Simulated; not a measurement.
Computed with DFT PBE, scalar-relativistic, plane waves, PAW. Each cell gets a short relaxation within its symmetry: 420 eV, a coarse mesh through Γ, smearing of 0.2 eV, at most 16 steps to 0.08 eV/Å and 0.8 GPa. No spin polarisation. Energies are free energies per atom, good to about 0.1 eV/atom between metallic cells, end volumes are rough, and groups of ends are read at 0.1 Å.

Two unrelaxed guesses for Cd4Se:

A.

```
Cd Se
1.0
     4.69597    0.00000    0.00000
    -2.34799    4.06683    0.00000
     0.00000    0.00000    7.83259
Cd Se
4 1
Direct
  0.51130 0.00000 0.00000
  0.00000 0.51130 0.00000
  0.48870 0.48870 0.00000
  0.00000 0.00000 0.00000
  0.00000 0.00000 0.50000
```

B.

```
Cd Se
1.0
     4.73181    0.00000    0.00000
    -2.36590    4.09786    0.00000
     0.00000    0.00000    7.42251
Cd Se
4 1
Direct
  0.50000 0.00000 0.50000
  0.00000 0.50000 0.50000
  0.50000 0.50000 0.50000
  0.00000 0.00000 0.50000
  0.00000 0.00000 0.00000
```

Task: Which is lower as given, and which after relaxing?

Result: As given, B is lower by 0.27 eV/atom. Relaxed, both fall into the same structure. A goes from P-62m at 29.9 Å³/atom to P6/mmm at 31.9 Å³/atom and gains 2.68 eV/atom. B goes from P6/mmm at 28.8 Å³/atom to P6/mmm at 32.2 Å³/atom and gains 2.41 eV/atom. The closest pair in A goes from Cd–Cd at 2.29 Å to Cd–Se at 2.61 Å. The closest pair in B goes from Cd–Cd at 2.37 Å to Cd–Se at 2.62 Å. At the end, in A: around Cd on a site of symmetry mmm lie 6 Cd at 2.97 Å; Cd on a site of symmetry 6/mmm is surrounded by 2 Se at 2.61 Å and 6 Cd at 2.97 Å; Se is surrounded by 2 Cd at 2.61 Å. The lowest end among all the guesses of this search lies 0.16 eV/atom under the better of the two.

Time and hardware: of two of the runs behind this (PBE cell relaxation; inputs of 5 atoms), the shorter took 67 s of wall time and the longer 98 s, on one thread of Arm Neoverse V1. Launch command: `dft run input.yaml --threads 1 --pin off --max-ram 2560MiB --backend cpu --events-out ev --progress --plain --runs-dir out`. The hosts were shared, and the program was a development build.
